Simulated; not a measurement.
Ir, omega (AlB2-type): geometry optimisation

Computed with DFT, PBE, plane waves (420 eV) with PAW, scalar-relativistic.

k-point mesh 9×9×12, Fermi-Dirac smearing 0.05 eV, starting moments 1.00 ×3 μB. Cell and atoms relax.

Starting structure:

```yaml
crystal:
  lattice:
    - [4.3081096287, 0.0, 0.0]
    - [-2.1540548143, 3.7309323807, 0.0]
    - [0.0, 0.0, 2.6408712024]
  atoms:
    - { symbol: Ir, position: [0.0, 0.0, 0.0], spin: 1.0 }
    - { symbol: Ir, position: [0.3333333333, 0.6666666667, 0.5], spin: 1.0 }
    - { symbol: Ir, position: [0.6666666667, 0.3333333333, 0.5], spin: 1.0 }
hamiltonian:
  xc: pbe
  pseudopotentials:
    kind: paw
    paw:
      Ir: "pseudopotentials/Ir.paw"
basis:
  ecutwfc: 420
  fft_grid_basis: typed
kpoints:
  mp_grid: { grid: [9, 9, 12], shift: [0, 0, 0] }
magnetization:
  spin_polarized: true
scf:
  occupations: { method: fermi_dirac, width: 0.05 }
relax:
  max_steps: 60
  f_tol: 0.01
  cell: {}
```

Problem. What cell does the relaxation end in?

Solution. P6/mmm with a = 4.379 Å, c = 2.702 Å (c/a = 0.617); 14.96 Å³ per atom against 14.15 at the start (5.7 %).

Problem. How much energy does the relaxation gain?

Solution. 49.2 meV per atom.

Path of the relaxation (the plane waves are chosen anew near the end, which can shift the energy a little):

```
step  E − E(final) (meV/atom)  V (Å³/atom)  P (GPa)  max force (eV/Å)
   0                    49.17       14.149    20.51             0.000
   1                     0.49       15.003    -0.95             0.000
   2                     0.33       14.959    -0.02             0.000
   3                     0.32       14.958     0.00             0.000
   4                     0.00       14.958    -0.03             0.000
   5                     0.00       14.957     0.00             0.000
   6                     0.00       14.957     0.00             0.000
```

Problem. Which magnetic state does it end in?

Solution. non-magnetic.

Time and hardware: a run of the PBE relaxation behind this (3 atoms in its input) needed 46 s of wall time on 2 threads of Arm Neoverse V2, with a peak memory of 0.43 GiB. Command: `dft run input.yaml --threads 2 --pin off --max-ram 6144MiB --backend cpu --events-out ev --progress --plain --runs-dir out`. The host was shared, so the time is rough. The program was a development build.
